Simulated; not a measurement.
F started on an O site in rocksalt MgO, 216 atoms, charge +1

All numbers come from an electronic-structure code (PAW, plane waves, no spin–orbit coupling) at the single k point (¼, ¼, ¼) without its symmetry partners. The atoms were relaxed with PBEsol in a fixed cell; other functionals are single points on those atoms unless said otherwise. The valence top and gap of the host come from its small cell on a dense mesh, with the band extrema sought between the mesh points, lined up by the mean potential, PBEsol gap 4.62 eV, HSE06 gap 6.46 eV. The charge correction uses an assumed dielectric constant of 9.8.

Cell: a = 12.643 Å, b = 12.643 Å, c = 12.643 Å, α = 90.00°, β = 90.00°, γ = 90.00°.

Nearest atoms after relaxation, from the placed atom (for vacancies from the middle of the vacant sites): Mg at 2.21 Å, Mg at 2.21 Å, Mg at 2.21 Å, Mg at 2.21 Å, Mg at 2.21 Å, Mg at 2.21 Å, O at 2.94 Å, O at 2.94 Å.

Chemical potentials μ are those of reference phases of the elements at zero temperature by the same functional (the usual solids, diamond for C, grey Sn, and the molecules H2, N2, O2, F2, Cl2, Br2 and S8).

| functional | E(defect) − E(host) − Σ nμ + q·E_VBM (eV) | monopole (eV) | alignment (eV) | formation energy at E_F = VBM (eV) | moment (μB) | wall time, shared host |
| --- | --- | --- | --- | --- | --- | --- |
| PBEsol | -2.48 | 0.16 | -0.02 | -2.34 | 0 (no spin) | 20 s on NVIDIA GB300 (relaxation) |

**Question.** Estimate the formation energy and moment that HSE06 gives on these atoms.

**Answer.** -3.56 eV at E_F = VBM (-3.70 eV before the monopole term 0.16 eV and the alignment -0.02 eV), moment 0 (no spin).

**Question.** How does the monopole term follow by hand for this cubic cell?

**Answer.** q²·α·e²/(4πε₀)/(2εL) with the Madelung constant α = 2.837 and e²/4πε₀ = 14.40 eV·Å: 1 × 2.837 × 14.40 / (2 × 9.8 × 12.643) = 0.16 eV.

HSE06 one-electron levels near the gap (the ten most localised at most), from the host's valence top, not corrected for the charge's images:

```
level (eV)  spin  filling  atoms sharing it  element of the atom with most weight
     -0.25  both     2.00              99.6                                spread
     -0.25  both     2.00              99.7                                spread
     -0.23  both     2.00              99.0                                spread
     -0.22  both     2.00              61.6                                     O
     -0.20  both     2.00              88.1                                spread
     -0.20  both     2.00              88.1                                spread
     -0.19  both     2.00              97.4                                spread
     -0.19  both     2.00              97.4                                spread
     -0.18  both     2.00              96.1                                spread
     -0.03  both     2.00             111.5                                spread
```

All elements are taken at their own reference at once; growth conditions shift these energies, within the limits that competing phases set.

One k point and a cell of this size can leave errors of several tenths of an eV in such numbers.
